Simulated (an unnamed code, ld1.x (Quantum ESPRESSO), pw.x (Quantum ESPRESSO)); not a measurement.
## From atom to crystal: TM potential for Sr

ld1.x (Quantum ESPRESSO) 7.5 input, shortened:

```
&input
   title='Sr', zed=38., rel=1, dft='PBE', iswitch=3,
   config='[Kr] 4d0 5s1.5 5p0.5'
 /
 &inputp
   pseudotype=2, tm=.true., lloc=1,
   nlcc=.false.
 /
3
5S  1  0   1.50   0.00  2.60  2.60  0.0
4D  3  2   0.00   0.00  2.05  2.05  0.0
5P  2  1   0.50   0.00  3.80  3.80  0.0
 &test
   configts(1)='4d0 5s1.5 5p0.5'
 /
```

Atomic tests: cutoffs needed: 8 Ry and 18 Ry (the cutoffs (Ry, on a coarse ladder) from which the occupation-weighted sum of valence levels, in a spherical-Bessel basis at the reference potential, stays within 10 and 1 mRy of its value at 400 Ry) The cutoffs count occupied waves only; the empty 4d level needs 18 Ry at the loose tolerance.; ghost test: no extra level below or beside the all-electron valence levels (s, d, p, f tested) (spherical-Bessel basis up to 400 Ry, 20 bohr box); largest excitation error: +708 meV (all-electron minus pseudo) for 4d1 5s0 5p0, out of 7 test configurations.

Crystal test: bcc Sr in pw.x 7.5, no spin, 10³ k-points, Fermi–Dirac smearing 0.01 Ry, cutoffs 35/140 Ry. The reference is all-electron LAPW (unnamed code) with the same functional, mesh and smearing; V0 and B0 come from Birch–Murnaghan fits to the pressures at five volumes. Errors are pseudo minus all-electron; Δ is the rms difference of the E(V) curves that follow from these fits, minima aligned, over ±6 % about the mean V0. Mesh and smearing are coarse, so the numbers serve the comparison and aren't converged zero-temperature values; the lattice is a test structure that the element need not adopt.

All-electron: a0 = 4.780 Å (V0 = 54.61 Å³/atom), B0 = 11.4 GPa.

How far does the potential miss the all-electron equation of state?

mean pressure error (GPa): -0.63. The pressure does not cross zero within the volumes sampled, so no fit is given. This is a poor potential for the solid. The logarithmic derivative shows an extra or strongly shifted pseudo pole above the reference energy (s near 1.30 Ry).

```json
{"V (Å³/atom)": "51.857", "P all-electron (GPa)": "0.64", "P pseudo (GPa)": "-0.11"}
{"V (Å³/atom)": "53.221", "P all-electron (GPa)": "0.31", "P pseudo (GPa)": "-0.38"}
{"V (Å³/atom)": "54.586", "P all-electron (GPa)": "0.01", "P pseudo (GPa)": "-0.62"}
{"V (Å³/atom)": "55.951", "P all-electron (GPa)": "-0.27", "P pseudo (GPa)": "-0.83"}
{"V (Å³/atom)": "57.315", "P all-electron (GPa)": "-0.51", "P pseudo (GPa)": "-1.02"}
```

At the middle volume, how do free energy and pressure move when the wave cutoff is lowered (ecutrho kept at four times it)?

```csv
cutoff (Ry),shift of F (meV/atom),shift of P (GPa)
16,+79.2,-0.33
21,+16.9,-0.13
28,+3.8,-0.03
```

The run at the middle volume (47 k-points, 10 iterations) took about 5.7 s on one core of a shared host (Intel(R) Xeon(R) Platinum 8488C, 192 threads, 372 GiB, load 42).
